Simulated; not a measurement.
SnS2 built on the CdCl2 prototype at its r2SCAN+rVV10 geometry. One PBE run serves as the base. The settings are then varied one at a time, some on purpose to values that make no sense. Doubtful ones may also carry a cap on iterations. All numbers are computed, and spin polarisation is off unless an edit sets a moment.

Base input:
```yaml
crystal:
  lattice:
    - [1.8307252305, 1.0569697046, 6.0176040142]
    - [-1.8307252305, 1.0569697046, 6.0176040142]
    - [0.0, -2.1139394093, 6.0176040142]
  atoms:
    - { symbol: Sn, position: [0.0, 0.0, 0.0] }
    - { symbol: S, position: [0.2523399205, 0.2523399205, 0.2523399205] }
    - { symbol: S, position: [0.7476600795, 0.7476600795, 0.7476600795] }
kpoints:
  mp_grid: { grid: [6, 6, 6] }
hamiltonian:
  xc: pbe
scf:
  occupations: { method: fixed }
  n_extra_bands: 4
output:
  forces: true
  stress: true
  eigenvalues: true
```

Base results:
```
Basis set: ecut = 420 eV, 1371 PW (Γ), FFT grids on a1−a3, a2−a3, a3
Symmetry: 12 space group operations
Space group: R-3m (ITA 166)
k-points: 32 of 216
SCF converged after 6 iterations
Free energy (F): -7829.421505 eV
Fermi energy:    6.156988 eV
--- Forces (eV/Å), atoms counted from 1 ---
  atom   1  Sn      0.00000      0.00000      0.00000
  atom   2  S       0.00000      0.00000    -0.20934
  atom   3  S       0.00000      0.00000      0.20934
--- Stress (GPa, compression-positive) ---
        3.083147       0.000000       0.000000
        0.000000       3.083147       0.000000
        0.000000       0.000000       3.137819
  P = ⅓ Tr σ = 3.1014 GPa (31.014 kbar)
--- Band table (eV; the first three rows and the last of 32) ---
  k-point 0: bands = […, 0.6786, 5.5002, 5.5002, 5.7844, 5.7844, 6.0516, 8.0504, 9.7210, 11.3598, 11.3598]
  k-point 1: bands = […, 0.7161, 3.7246, 4.7044, 4.8330, 5.8646, 5.9407, 8.9441, 10.5872, 11.6758, 12.0214]
  k-point 2: bands = […, 0.0469, 2.2739, 3.5615, 4.0426, 5.4836, 5.6730, 8.3130, 11.0652, 12.8554, 12.8791]
  k-point 31: bands = […, 1.5458, 4.3947, 5.3931, 5.3931, 5.8859, 5.8859, 9.1291, 9.8831, 11.4722, 11.4722]
```
The gap over this mesh is 1.104 eV.

Run as `dft run input.yaml --threads 4 --pin off --max-ram 3686MiB --backend cpu --events-out ev --progress --plain --runs-dir out`.

**Question.** What happens with this change?
```yaml
scf:
  max_iter: 98
basis:
  ecutrho_ratio: 2
```

**Answer.** Energy, stress and gap stay within 1 meV an atom, 0.1 GPa and 0.005 eV of the base. The result hardly depends on this setting here.
```
Warning: basis.ecutrho_ratio = 2 (ecutrho = 840 eV) is below the records' recommended 1680 eV
```

**Question.** What happens with this change?
```yaml
scf:
  mixing: { beta: 0.005 }
  max_iter: 86
```

**Answer.** It converges in 12 iterations against the base's 6. This key steers the way to the solution, not the solution: the results stay as they were.

**Question.** Predict the outcome of this edit.
```yaml
scf:
  max_iter: 74
basis:
  ecutrho_ratio: 12
```

**Answer.** Energy, stress and gap stay within 1 meV an atom, 0.1 GPa and 0.005 eV of the base. The result hardly depends on this setting here.

**Question.** The input is altered as follows. How does the run end?
```yaml
basis:
  xc_grid: 1
```

**Answer.** Energy, stress and gap stay within 1 meV an atom, 0.1 GPa and 0.005 eV of the base. The result hardly depends on this setting here.

**Question.** What happens with this change?
```yaml
scf:
  occupations: { method: methfessel_paxton, width: 1.5 }
```

**Answer.** The free energy moves by +77 meV an atom, the mean stress by -0.74 GPa and the gap on the mesh by +0.007 eV (to 1.111). The term −TS is +145 meV an atom, of a sign that arises since this scheme's broadening is partly negative. A width of 1.5 eV moves electrons across a gap of 1.10 eV: this is no longer the ground state.
```
SCF converged after 6 iterations
Free energy (F): -7829.191252 eV
Internal energy: -7829.625926 eV  (E = F + TS)
E sigma→0 (E₀):  -7829.299921 eV
Entropy (-TS):   0.434673 eV (144.891 meV/atom)
Fermi energy:    6.867505 eV
--- Forces (eV/Å), atoms counted from 1 ---
  atom   1  Sn      0.00000      0.00000      0.00000
  atom   2  S       0.00000      0.00000    -0.19581
  atom   3  S       0.00000      0.00000      0.19581
--- Stress (GPa, compression-positive) ---
        2.320725       0.000000       0.000000
        0.000000       2.320725       0.000000
        0.000000       0.000000       2.428951
  P = ⅓ Tr σ = 2.3568 GPa (23.568 kbar)
--- Band table (eV; the first three rows and the last of 32) ---
  k-point 0: bands = […, 0.6684, 5.4892, 5.4892, 5.7730, 5.7730, 6.0365, 8.0393, 9.7143, 11.3537, 11.3537]
  k-point 1: bands = […, 0.7060, 3.7149, 4.6943, 4.8226, 5.8533, 5.9257, 8.9339, 10.5797, 11.6674, 12.0144]
  k-point 2: bands = […, 0.0385, 2.2650, 3.5512, 4.0328, 5.4696, 5.6622, 8.3046, 11.0579, 12.8470, 12.8707]
  k-point 31: bands = […, 1.5345, 4.3819, 5.3822, 5.3822, 5.8744, 5.8744, 9.1172, 9.8764, 11.4660, 11.4660]
```

**Question.** The input is altered as follows. How does the run end?
```yaml
scf:
  occupations: { method: fermi_dirac, width: 0.05 }
```

**Answer.** Energy, stress and gap stay within 1 meV an atom, 0.1 GPa and 0.005 eV of the base. The width is small against the gap, so it doesn't matter.

Spin-orbit coupling is left out, which matters wherever the heavy atoms make up the band edges.

Cost: 7 timed runs behind this (inputs of 3 atoms) took 0.6 to 1.7 s of wall time each (median 0.71 s), on 4 threads (processor not recorded). For example: PBE single point, 0.6 s. The program was a development build.
